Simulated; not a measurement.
# A series in volume per atom on InP

Band levels at named k points (names of the unstrained cell) at fixed atoms, from the valence top (v1 top filled band, c1 lowest empty), gap the least over mesh, points and any path between them, spin-unpolarised plane waves, DDH-PBE0 mixes 1/eps_inf of exact exchange. The results are calculated, by an electronic-structure code.

Cell of the first row (space group P6_3mc, No. 186):
```
InP
1.0
      4.0034     0.0000     0.0000
     -2.0017     3.4671     0.0000
      0.0000     0.0000     6.5711
In P
2 2
Direct
  0.33333 0.66667 0.00048
  0.66667 0.33333 0.50048
  0.33333 0.66667 0.37452
  0.66667 0.33333 0.87452
```

Settings of every row: periodic directions 3; functional r2SCAN; spin orbit no; potentials PAW; wave cutoff 500 eV; k mesh 12x12x4; smearing width 0 eV.

Point:
| name | a (fraction of the reciprocal vector) | b (fraction of the reciprocal vector) | c (fraction of the reciprocal vector) |
| --- | --- | --- | --- |
| Gamma | 0 | 0 | 0 |
| M | 0.5 | 0 | 0 |
| K | 0.3333 | 0.3333 | 0 |
| A | 0 | 0 | 0.5 |
| L | 0.5 | 0 | 0.5 |
| H | 0.3333 | 0.3333 | 0.5 |

Limits: semilocal functionals tend to give too small a gap; no spin-orbit coupling, which shifts gaps with heavier elements (InP); the cell comes from a prototype or a list of computed structures and needn't be the stable phase.

| row | volume per atom (Å³) | least direct gap (eV) | band gap (eV) |
| --- | --- | --- | --- |
| 1 | 22.802 | 1.822 | 1.822 |
| 2 | 22.824 | 1.817 | 1.817 |
| 3 | 23.522 | 1.641 | 1.641 |
| 4 | 24.257 | 1.459 | 1.459 |
| 5 | 25.007 | 1.277 | 1.277 |
| 6 | 25.773 | ? | ? |
| 7 | 26.554 | 0.917 | 0.917 |
| 8 | 27.35 | 0.74 | 0.74 |
| 9 | 28.163 | 0.567 | 0.567 |

Question: what least direct gap should row 6 give?

Worked fit of least direct gap. Take t = volume per atom − 25, in Å³. The shown rows have t = -2.198, -2.176, -1.478, -0.743, 0.007, 1.554, 2.35, 3.163. Least squares give least direct gap = 1.2785 − 0.2385 × t + 0.004174 × t² eV; a straight line predicts inner rows, each left out in turn, worse (root mean square 0.012 against 0.0011 eV). The rows lie off it by -0.001, 0.000, 0.001, 0.001, 0.000, -0.001, -0.001, 0.001. The withheld row has t = 0.773, so the fit gives 1.2785 − 0.2385 × (0.773) + 0.004174 × (0.773)² = 1.097 eV.

The calculation gave 1.096 eV. The fit lies 0.001 eV (0.08 % of the column's range) above it, one unit of the last digit.

The other values of row 6: band gap 1.096 eV.

Cost: 9 timed runs behind this (r2SCAN single point; inputs of 4 atoms) took 5.7 to 13 s of wall time each (median 10 s), on 2 to 4 threads of AMD EPYC 7R13 (Zen 3) or Arm Neoverse V2 (where recorded). Launch command of the longest: `dft run input.yaml --threads 2 --pin off --max-ram 20275MiB --backend cpu --events-out ev --progress --plain --runs-dir out`. Some hosts were shared with other jobs. The program was a development build.
